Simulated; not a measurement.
All numbers below come from DFT PBE, scalar-relativistic, plane waves, PAW. Settings: cutoff 420 eV, Γ-centred meshes spaced at most about 0.3 Å⁻¹, and about 0.25 Å⁻¹ or finer for metals (2π included), Gaussian smearing. No spin polarisation.

These are static total energies at zero pressure.

Problem. Order these relaxed structures of Be4ZnSe by energy, lowest first, with the energy over the lowest of them.
A. Space group Pmm2 (No. 25), orthorhombic, a = 3.367 Å, b = 3.564 Å, c = 6.358 Å. Be on its first site is surrounded by 2 Be at 2.17 Å, 2 Zn at 2.36 Å, 4 Be at 2.46 Å and 2 Se at 2.55 Å; Be on its second site has 2 Be at 2.17 Å, 4 Be at 2.36–2.37 Å and 4 Zn at 2.46 Å; Zn is surrounded by 10 Be at 2.33–2.46 Å; around Se lie 4 Be at 2.33–2.36 Å, 2 Be at 2.55 Å, 1 Zn at 2.99 Å, 1 Zn at 3.37 Å and 2 Se at 3.37 Å; 2 more sites not described.
B. Space group P3m1 (No. 156), trigonal, a = 4.224 Å, c = 5.650 Å. Around Be on a site of symmetry m lie 6 Be at 2.11–2.12 Å and 1 Se at 2.54 Å; Be on a site of symmetry 3m is surrounded by 6 Be at 2.11 Å and 1 Zn at 2.31 Å; around Zn lie 1 Be at 2.31 Å and 3 Se at 2.65 Å; around Se lie 3 Be at 2.54 Å and 3 Zn at 2.65 Å.
C. Space group Cm (No. 8), monoclinic, a = 6.479 Å, b = 3.716 Å, c = 6.568 Å, β = 90.6°. Be on its first site has 1 Be at 2.25 Å, 3 Se at 2.32–2.35 Å, 2 Be at 2.46 Å and 1 Be at 2.74 Å; Be on its second site has 1 Be at 2.03 Å, 5 Be at 2.31–2.46 Å, 1 Se at 2.31 Å, 3 Zn at 2.40–2.41 Å and 1 Be at 2.74 Å; Zn has 3 Be at 2.15–2.17 Å and 6 Be at 2.35–2.41 Å; Se is surrounded by 5 Be at 2.25–2.35 Å; 2 more sites not described.

Solution. C (0 meV/atom), A (167 meV/atom), B (219 meV/atom). Counting Be or Zn atoms around Se (for each partner element, those within 1.25 times its shortest distance or 1.15 times the sum of covalent radii, where it is the nearest in units of that sum or under 1.3): C has Se 5; A has Se 8; B has Se 6. All come from invented guesses. Even the lowest of the cells shown lies +0.05 eV/atom against the elements.

Cells relaxed within their symmetry can be saddle points. Some candidate types were left out of the draw beforehand, so a known form may be missing.
